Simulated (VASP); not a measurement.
# OC3ClH7 in VASP: a series of runs, part 2 of 2

VASP 6.6.1. Earlier steps stand in the parts before.

### 4 Single point, rev-vdW-DF2

Contents of INCAR:

```
SYSTEM = H7C3ClO
PREC = Accurate
ENCUT = 400
EDIFF = 1E-6
ISMEAR = 0
SIGMA = 0.01
LREAL = .False.
LASPH = .True.
NELM = 60
ALGO = Normal
ISIF = 2
LWAVE = .False.
LCHARG = .False.
GGA = MK
LUSE_VDW = .True.
AGGAC = 0.0
PARAM1 = 0.1234
PARAM2 = 0.711357
ZAB_VDW = -1.8867
NBANDS = 28
ISYM = 0
```

Contents of KPOINTS:

```
Automatic mesh
0
Gamma
  1 1 1
  0 0 0
```

Contents of POSCAR:

```
H7C3ClO                                 
1.0
   15.1893732381      0.0000000000      0.0000000000
    0.0000000000     15.6893732381      0.0000000000
    0.0000000000      0.0000000000     16.1893732381
  O               C               Cl              H             
     1     3     1     7
Selective dynamics
Direct
     0.5646973735000032    0.6235944533000009    0.5528893091999976   F   F   F
     0.5546889201059428    0.5520309513521071    0.4989911428645130   T   T   T
     0.4740696593488621    0.4980520897367299    0.5204663105589873   T   T   T
     0.4681827147223500    0.4192145129417857    0.4663769727618520   T   T   T
     0.3721814391908759    0.3565574911293110    0.4891907142427473   T   T   T
     0.5120936296865722    0.6587455212833198    0.5482471309599912   T   T   T
     0.6153691892058428    0.5144989022177571    0.5067049120024490   T   T   T
     0.5516403067209841    0.5728775359054341    0.4337011253708735   T   T   T
     0.4139607955162871    0.5366149399245521    0.5125369624175796   T   T   T
     0.4776527003228587    0.4796495727874601    0.5859709211798699   T   T   T
     0.4638912046324695    0.4357186460514103    0.4005996382724356   T   T   T
     0.5250459872258778    0.3771000384460817    0.4756496222789706   T   T   T
```

Potentials or basis: VASP PAW PBE potentials, release 64 (O, C, Cl, H).

Started as:

```
cat potpaw_PBE.64/O/POTCAR potpaw_PBE.64/C/POTCAR potpaw_PBE.64/Cl/POTCAR potpaw_PBE.64/H/POTCAR > POTCAR
mpirun -np 4 vasp_gam > vasp.out
```

OUTCAR:

```text
SYSTEM = H7C3ClO
   PREC = Accurate
   ENCUT = 400
   EDIFF = 1E-6
   ISMEAR = 0
   LREAL = .False.
   LASPH = .True.
   NELM = 60
   ISIF = 2
   GGA = MK
   ISYM = 0

 ion  position               nearest neighbor table
   1  0.565  0.624  0.553-   6 0.97   2 1.43
   2  0.555  0.552  0.499-   7 1.10   8 1.11   1 1.43   3 1.53
   3  0.474  0.498  0.520-  10 1.10   9 1.10   4 1.52   2 1.53
   4  0.468  0.419  0.466-  12 1.10  11 1.10   3 1.52   5 1.80
   5  0.372  0.357  0.489-   4 1.80
   6  0.512  0.659  0.548-   1 0.97
   7  0.615  0.514  0.507-   2 1.10
[... 200 lines left out ...]
 -----------------------------------------------------------------------------
  energy-cutoff  :      400.00
  volume of cell :     3858.12
      direct lattice vectors                 reciprocal lattice vectors
    15.189373238  0.000000000  0.000000000     0.065835501  0.000000000  0.000000000
     0.000000000 15.689373238  0.000000000     0.000000000  0.063737409  0.000000000
     0.000000000  0.000000000 16.189373238     0.000000000  0.000000000  0.061768914

 POSITION                                       TOTAL-FORCE (eV/Angst)
 -----------------------------------------------------------------------------------
      8.57740      9.78381      8.95093         0.024730     -0.064996     -0.018874
      8.42538      8.66102      8.07835        -0.024262     -0.035120      0.031378
      7.20082      7.81413      8.42602         0.033673     -0.005850     -0.026052
      7.11140      6.57721      7.55035         0.050658      0.063448      0.021266
      5.65320      5.59416      7.91969        -0.050249     -0.008412      0.032176
      7.77838     10.33530      8.87578        -0.051685      0.091115      0.016540
      9.34707      8.07217      8.20323         0.041605     -0.022395     -0.000062
      8.37907      8.98809      7.02135         0.000964      0.009149     -0.043153
      6.28781      8.41915      8.29765        -0.069088      0.032095     -0.011275
      7.25525      7.52540      9.48650        -0.002486     -0.035900      0.055882
      7.04622      6.83615      6.48546        -0.002519      0.016009     -0.059783
      7.97512      5.91646      7.70047         0.048658     -0.039144      0.001956
 -----------------------------------------------------------------------------------
    total drift:                                0.000694     -0.000146      0.000140

  FREE ENERGIE OF THE ION-ELECTRON SYSTEM (eV)
  ---------------------------------------------------
  free  energy   TOTEN  =       -55.0273512384 eV

  energy  without entropy=      -55.0273512384  energy(sigma->0) =      -55.02735124

Total vdW correction in eV:      6.4342690
```

OSZICAR:

```text
N       E                     dE             d eps       ncg     rms          rms(c)
DAV:   1     0.249088211147E+03    0.24909E+03   -0.70885E+03    72   0.511E+02
DAV:   2     0.628048324637E+02   -0.18628E+03   -0.17608E+03   104   0.103E+02
DAV:   3    -0.470757523157E+02   -0.10988E+03   -0.98221E+02    88   0.743E+01
[... 21 lines left out ...]
DAV:  25    -0.550273449267E+02   -0.55175E-05   -0.38332E-07    44   0.261E-03    0.142E-04
DAV:  26    -0.550273476448E+02   -0.27181E-05   -0.20559E-07    48   0.195E-03    0.230E-04
DAV:  27    -0.550273492476E+02   -0.16027E-05   -0.94230E-08    48   0.140E-03    0.751E-05
DAV:  28    -0.550273507950E+02   -0.15475E-05   -0.61003E-08    48   0.119E-03    0.954E-05
DAV:  29    -0.550273512384E+02   -0.44334E-06   -0.20386E-08    56   0.595E-04
   1 F= -.55027351E+02 E0= -.55027351E+02  d E =-.545806E-21
```

stdout:

```text
POSCAR found type information on POSCAR O C ClH
 POSCAR found :  4 types and      12 ions
 scaLAPACK will be used
 -----------------------------------------------------------------------------
|                                                                             |
|                                                                             |
|     You have switched on vdW-DFT.                                           |
[... 16 lines left out ...]
 -----------------------------------------------------------------------------

 LDA part: xc-table for (Slater+PW92), standard interpolation
 POSCAR, INCAR and KPOINTS ok, starting setup
 FFT: planning ... GRIDC
 FFT: planning ... GRID_SOFT
 FFT: planning ... GRID
 WAVECAR not read
 entering main loop
```

Wall time 12 min (4 MPI ranks of Intel Xeon 6975P-C (Granite Rapids), shared host); peak memory 1.9 GiB.

What came out:

- Free energy: -55.0274 eV
- Largest force: 0.106 eV/Å
- Gap between the frontier levels: 5.47 eV

Forces in eV/Å, atoms in the order of the input:
```
O    0.025 -0.065 -0.019
C   -0.024 -0.035  0.031
C    0.034 -0.006 -0.026
C    0.051  0.063  0.021
Cl  -0.050 -0.008  0.032
H   -0.052  0.091  0.017
H    0.042 -0.022  0.000
H    0.001  0.009 -0.043
H   -0.069  0.032 -0.011
H   -0.002 -0.036  0.056
H   -0.003  0.016 -0.060
H    0.049 -0.039  0.002
```

Levels at points of the mesh, in eV from the valence-band top:
```
           k point  band 12  band 13  band 14  band 15  band 16  band 17  band 18  band 19  band 20  band 21
(0.00, 0.00, 0.00)    -2.46    -1.60    -0.71    -0.56     0.00     5.47     5.62     6.03     6.28     6.33
```

Caveat: the PAW data sets were made with another functional, which shifts forces and pressure a little.

### 5 The runs side by side

```csv
level,gap on the mesh (eV),largest force (eV/Å)
RPBE+D3(BJ),5.52,0.24
optB86b-vdW,5.44,0.10
rev-vdW-DF2,5.47,0.11
```

Alike in all rows: task single point; potentials or basis VASP PAW PBE potentials, release 64 (O, C, Cl, H); no spin polarisation; cell as given; k mesh 1 × 1 × 1; cutoff (eV) 400; smearing gaussian 0.01 eV.

On the cell as given the gap runs from 5.44 eV (optB86b-vdW) to 5.52 eV (RPBE+D3(BJ)).

Caveats: the PAW data sets were made with another functional, which shifts forces and pressure a little.

Absolute energies hang on the potentials; compare differences alone.
